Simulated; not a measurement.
Trial structure of LiNbO, not yet relaxed:

```
Li Nb O
1.0
     2.85006    0.00000    0.00000
     0.00000    2.85006    0.00000
     0.00000    0.00000    4.00348
Li Nb O
1 1 1
Direct
  0.00000 0.00000 0.00000
  0.50000 0.50000 0.00000
  0.50000 0.50000 0.50000
```

All numbers below come from DFT PBE, scalar-relativistic, plane waves, PAW. Settings: cutoff 420 eV, Γ-centred mesh 6×6×4 on the computed 3-atom cell, Gaussian smearing of 0.10 eV; no spin polarisation.

Energies over the elements count from the elements' standard structures at the same level (O₂ as a molecule), with no fitted energy shifts.

Question: How far from equilibrium is it?

Answer: The pressure is 48.8 GPa (the mean over three directions, positive in compression), the largest force is 0.00 eV/Å (symmetry fixes the atoms), and the energy is +1.01 eV/atom against the elements. The shortest distance is 2.00 Å.

Question: How much does it gain on relaxing, and where does it end?

Answer: Relaxing gains about 1.4 eV/atom (the start's value is from the coarse mesh, so the gain is rough) in 17 ionic steps and ends at −0.40 eV/atom on the finer mesh. The symmetry stays P4/mmm (No. 123). The volume per atom grows by 78.0 %, from 10.8 to 19.3 Å³. The shortest distance goes from 2.00 Å (Nb–O) to 1.94 Å (Nb–O). The ratio c/a of the conventional cell changes by a factor of 0.71. Conventional cell: a = 3.866 Å, c = 3.874 Å. Around Li lie 4 Nb at 2.73 Å; around Nb lie 2 O at 1.94 Å and 4 Li at 2.73 Å; O is surrounded by 2 Nb at 1.94 Å.

The last run used a 12×12×12 mesh for its 3-atom cell and Gaussian smearing of 0.10 eV. The cell is a metal run without spin; a magnetic state may lie lower. The relaxation can't lower the symmetry of the start. Symmetry constrained the relaxation, so the result can be a saddle point. Another cell of LiNbO relaxed alike, in P4/mmm, lies 0.97 eV/atom lower, so this cell isn't the stable form at this level.

Wall time of the runs with 3 atoms in the input, where recorded: PBE single point (2 runs), 2.5 to 5.3 s each; PBE cell relaxation (3 runs), 52 to 72 s each. They ran on one thread of Intel Xeon Platinum 8259CL (Skylake/Cascade Lake). Launch command: `dft run input.yaml --threads 1 --pin off --max-ram 2560MiB --backend cpu --events-out ev --progress --plain --runs-dir out`. The times give a sense of scale, and aren't a controlled comparison. The hosts were shared with other jobs. The program was a development build.
